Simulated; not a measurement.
**Calculated ¹⁴N nuclear quadrupole resonance for NbN at a changed volume**

Cell: a structure deposited in the COD, relaxed with PBE at fixed cell and then changed (volume scaled by 0.96, ions relaxed).

```xyz
4
Lattice="2.9269 0.0000 0.0000 -1.4635 2.5348 0.0000 0.0000 0.0000 5.4632" Properties=species:S:1:pos:R:3 pbc="T T T"
Nb    0.0000    1.6898    1.3658
Nb    1.4635    0.8449    4.0974
N     0.0000    0.0000    0.0000
N     0.0000    0.0000    2.7316
```

Sites (sets of like atoms) are named by element and the number of their first atom in this list.

All values are calculated (DFT, PBE, plane waves and PAW, scalar-relativistic, collinear spin, 420 eV cutoff, Γ-centred 18×18×9 k-points, Fermi–Dirac smearing 0.05 eV), not measured. Start moments as typed (μB): 2 on each Nb, none on the rest.

¹⁴N: I = 1, Q = 20.44 mb (year-2017 value). Static lattice, zero field.

Question: Predict the zero-field ¹⁴N lines of each site.

Answer: For I = 1 the lines are ν± = (3/4)|C_Q|(1 ± η/3) and ν₀ = |C_Q|η/2.

```
site  atoms  V_zz (10²¹ V/m²)  C_Q (MHz)     η  line frequencies (MHz)
   N   3, 4             -0.83     -0.408  0.00                   0.306
```

An axis of threefold or higher order runs through N, so V_zz lies along it and η is zero.

The run finds no gap above 0.1 eV (a metal, or nearly one), so the gradients can move by 10 % or more with the k-mesh. Without spin–orbit coupling (the program notes it for Nb) the gradients can shift by some per cent, and by up to a factor of two, as the program warns. At this changed cell the PBE pressure is 20 GPa. The start moments die out, and the run ends without spin.

Run time: the run behind this (4 atoms in its input) took 18 s of wall time on one thread of AMD EPYC 9R14 (Zen 4), with a peak memory of 0.65 GiB. Command: `dft run input.yaml --threads 1 --pin off --max-ram 3072MiB --backend cpu --events-out ev --progress --plain --runs-dir out`. The host was shared, so the time is rough. The program was a development build.
